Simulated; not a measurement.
The cell is a free-standing 1T monolayer of TiSe2; cell and atoms were relaxed with r2SCAN. In-plane lattice: a = 3.556 Å, b = 3.556 Å, γ = 120.0°; thickness between the outer nuclei 3.04 Å. Around Ti lie 6 Se at 2.55 Å; around Se lie 3 Ti at 2.55 Å.

```yaml
crystal:
  lattice:
    - [3.55650, 0.00000, 0.00000]
    - [-1.77825, 3.08002, 0.00000]
    - [0.00000, 0.00000, 30.49028]
  atoms:
    - { symbol: Ti, position: [0.00000, 0.00000, 0.29518] }
    - { symbol: Se, position: [0.33333, 0.66667, 0.34501] }
    - { symbol: Se, position: [0.66667, 0.33333, 0.24534] }
```
Periodic in the plane only; c spans the vacuum.

3 runs of the program on this cell differ in the functional (and in the settings that go with it). Levels are in eV from each run's valence top; v1 is the last filled band, c1 the first empty one.

Run A, mean stress -0.2 N/m (compression positive):
```tsv
point	v2	v1	c1	c2
Γ	0.00	0.00	0.59	0.59
M	-2.59	-1.80	0.15	1.70
K	-3.08	-3.08	1.48	1.87
```

Run B, mean stress -3.4 N/m (compression positive):
```tsv
point	v2	v1	c1	c2
Γ	0.00	0.00	0.05	0.05
M	-2.19	-1.49	-0.41	0.86
K	-2.58	-2.58	0.59	1.01
```

Run C, mean stress 0.0 N/m (compression positive):
```tsv
point	v2	v1	c1	c2
Γ	0.00	0.00	0.20	0.20
M	-2.32	-1.61	-0.18	1.10
K	-2.74	-2.74	0.90	1.25
```

Problem. Match the runs to LDA, r2SCAN, HSE06.

Solution. A is HSE06, B is LDA, C is r2SCAN. In order of the gap: LDA none (overlap 0.41), r2SCAN none (overlap 0.18), HSE06 0.15 eV.

These are computed values for a spin-unpolarised cell that may be hypothetical; none is a measurement.

Spin-orbit coupling is left out.

The program warns that its thresholds are loose for a hybrid's stress.

Where bands overlap, v1 and c1 are numbered by the electron count and aren't everywhere filled or empty.

Overlapping bands make a metal at that level, for which these meshes are coarse; small forces, stresses and energy differences are uncertain. A small overlap in a semilocal functional can be an artefact that a hybrid or GW lifts.

The meshes of the hybrids are coarse, so their gaps aren't converged to the digits shown.

Cost: 6 timed runs behind this (inputs of 3 atoms) took 4.7 to 41 s of wall time each (median 8.6 s), on 2 threads of AMD EPYC 7R13 (Zen 3), plus one NVIDIA H100 GPU for 3 of the runs. Of these: LDA single point, 4.7 s on 2 threads; r2SCAN relaxation, 8.3 s on one NVIDIA H100 GPU, with 2 threads; r2SCAN single point, 12 s on 2 threads; HSE06 single point, 41 s on one NVIDIA H100 GPU, with 2 threads. Each time covers all that its run computed. The hosts were shared, and the program was a development build.
